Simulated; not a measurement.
The elements of this relaxed trial crystal are hidden behind letters.

```
lattice vectors (Å)
   4.0088    0.0000    0.0000
   0.0000    4.0088    0.0000
   0.0000    0.0000    4.0088
fractional positions
X 0.5000 0.5000 0.5000
X 0.0000 0.0000 0.0000
Z 0.0000 0.5000 0.7500
Z 0.0000 0.5000 0.2500
Z 0.2500 0.0000 0.5000
Z 0.7500 0.0000 0.5000
Z 0.5000 0.2500 0.0000
Z 0.5000 0.7500 0.0000
```

These are results of DFT PBE, scalar-relativistic, plane waves, PAW, not measurements. Settings of the last relaxation (8-atom cell): 420 eV, 10×10×10 k points, Gaussian smearing of 0.02 eV, no spin polarisation.

| Item | Value |
| --- | --- |
| Space group | Pm-3n (No. 223) |
| Conventional cell | a = 4.009 Å |
| Volume per atom | 8.05 Å³ |
| Density | 9.18 g/cm³ |
| Formation energy | −0.502 eV/atom |
| Gap on the 10×10×10 mesh of the 8-atom cell | 0.47 eV |

Energies are uncorrected and count from the elements' standard states at the same level.

Question: X is a lanthanide and Z is an s-block element of period 1. Which elements are they?

Answer: X = Lu, Z = H, so the formula is LuH3, here in the A15 type. Density times volume gives a mean mass of 9.18 × 8.05/1.6605 = 44.5 u per atom, and this set has 44.5 u. Among the elements that the hints allow, noble gases aside, only these give it. Around Lu lie 12 H at 2.24 Å; H is surrounded by 2 H at 2.00 Å, 4 Lu at 2.24 Å and 8 H at 2.45 Å.

Kohn–Sham gaps at this level usually fall short of measured ones. A later test with randomly moved atoms came back to the same energy, though modes that don't fit the test's cell weren't probed. Another cell of the same search, in P6_3/mmc, lies 64 meV/atom lower, so this cell isn't the stable form at this level.

Timing: 3 of the runs behind this (PBE cell relaxation; inputs of 8 atoms) needed 2.9 to 28 s of wall time each, on one thread of AMD EPYC 9R45 (Zen 5). Launch command: `dft run input.yaml --threads 1 --pin off --max-ram 2560MiB --backend cpu --events-out ev --progress --plain --runs-dir out`. The hosts were shared, so the times are rough. The program was a development build.
